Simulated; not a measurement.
Below is a relaxed structure of Cd₂Hg₃S₅. The cell was found from a structure generator's guess, not taken from experiment.

Computed with DFT PBE, scalar-relativistic, plane waves, PAW. Cutoff 420 eV, Γ-centred mesh, Gaussian smearing, no spin polarisation.

```
Cd Hg S
1.0
     2.11041    1.21845   17.19452
    -2.11041    1.21845   17.19452
     0.00000   -2.43689   17.19452
Cd Hg S
2 3 5
Direct
  0.00037 0.00037 0.00037
  0.80008 0.80008 0.80008
  0.39989 0.39989 0.39989
  0.19967 0.19967 0.19967
  0.60024 0.60024 0.60024
  0.34963 0.34963 0.34963
  0.75022 0.75022 0.75022
  0.14936 0.14936 0.14936
  0.55004 0.55004 0.55004
  0.95050 0.95050 0.95050
```

Formation energies are uncorrected and refer to the elements' standard structures at the same level. The references include crystalline Hg.

Q: Find its symmetry and describe it.

A: R3m (No. 160), with Cd and Hg ordered on zinc blende sites. Conventional cell: a = 4.221 Å, c = 51.584 Å. Around Cd on its first site lie 4 S at 2.57 Å; around Cd on its second site lie 4 S at 2.57 Å; Hg on its first site is surrounded by 4 S at 2.59 Å; S on its first site has 3 Cd at 2.57 Å and 1 Hg at 2.59 Å; 6 more sites not described.

Q: How far does it lie from the elements in energy?

A: −0.35 eV/atom. It lies below the elements, which doesn't yet make it stable against other compounds or structures.

Q: Is it a metal?

A: There is no gap on the 12×12×12 mesh, but valence and conduction bands meet within 0.015 eV, so at this level it has a zero gap rather than a metal's Fermi surface.

The last run used a 12×12×12 mesh for its 10-atom cell and Gaussian smearing of 0.10 eV. Spin–orbit coupling, which can matter for Hg, is left out. The reference form of S is held partly by dispersion forces, which this level lacks. A structure relaxed within its symmetry needn't be a true minimum.

Wall-clock times with 10 atoms in the input, where recorded: PBE single point, 23 s; PBE cell relaxation (2 runs), 1.8 to 8.6 min each. They ran on 4 threads of Intel Xeon at 2.5 GHz (Skylake/Cascade Lake). Launch command: `dft run input.yaml --threads 4 --pin off --max-ram 8192MiB --backend cpu --events-out ev --progress --plain --runs-dir out`. The times give a sense of scale, and aren't a controlled comparison. The hosts were shared with other jobs. The program was a development build.
